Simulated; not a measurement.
Cu Kα1 powder pattern (kinematic, no thermal factors).
2θ (°) (relative intensity): 33.02 (1), 36.42 (87), 41.61 (47), 41.92 (5), 42.65 (100), 48.44 (4), 50.46 (2), 54.97 (1), 55.78 (2), 61.11 (50), 61.90 (28), 68.15 (2), 72.54 (7), 73.99 (21), 77.37 (23), 77.57 (1), 82.04 (3), 82.27 (1), 83.82 (1), 88.08 (1)

The pattern is computed from a structure relaxed with DFT PBE, scalar-relativistic, plane waves, PAW. No spin polarisation. Its elements are N, O, Ti.

Problem. Give the structure.

Solution. Ti5N3O2.
Space group I4/mmm (No. 139). a = 2.996 Å, b = 2.996 Å, c = 21.685 Å, α = 90.00°, β = 90.00°, γ = 90.00°
| atom | site | symmetry | x | y | z |
| --- | --- | --- | --- | --- | --- |
| Ti | 4e | 4mm | 0.5000 | 0.5000 | 0.4028 |
| Ti | 2b | 4/mmm | 0.5000 | 0.5000 | 0.0000 |
| Ti | 4e | 4mm | 0.5000 | 0.5000 | 0.1903 |
| N | 2a | 4/mmm | 0.0000 | 0.0000 | 0.0000 |
| N | 4e | 4mm | 0.5000 | 0.5000 | 0.0965 |
| O | 4e | 4mm | 0.0000 | 0.0000 | 0.2045 |

A pattern alone doesn't exclude other cells with like lines; this is the one computed.

The cell was found from a structure generator's guess, not taken from experiment.

Wall times with 10 atoms in the input, where recorded: PBE single point, 5 min; PBE cell relaxation, 6.5 min. They ran on 4 threads of Intel Xeon at 2.5 GHz (Skylake/Cascade Lake). The times give a sense of scale, and aren't a controlled comparison. The hosts were shared with other jobs. The program was a development build.
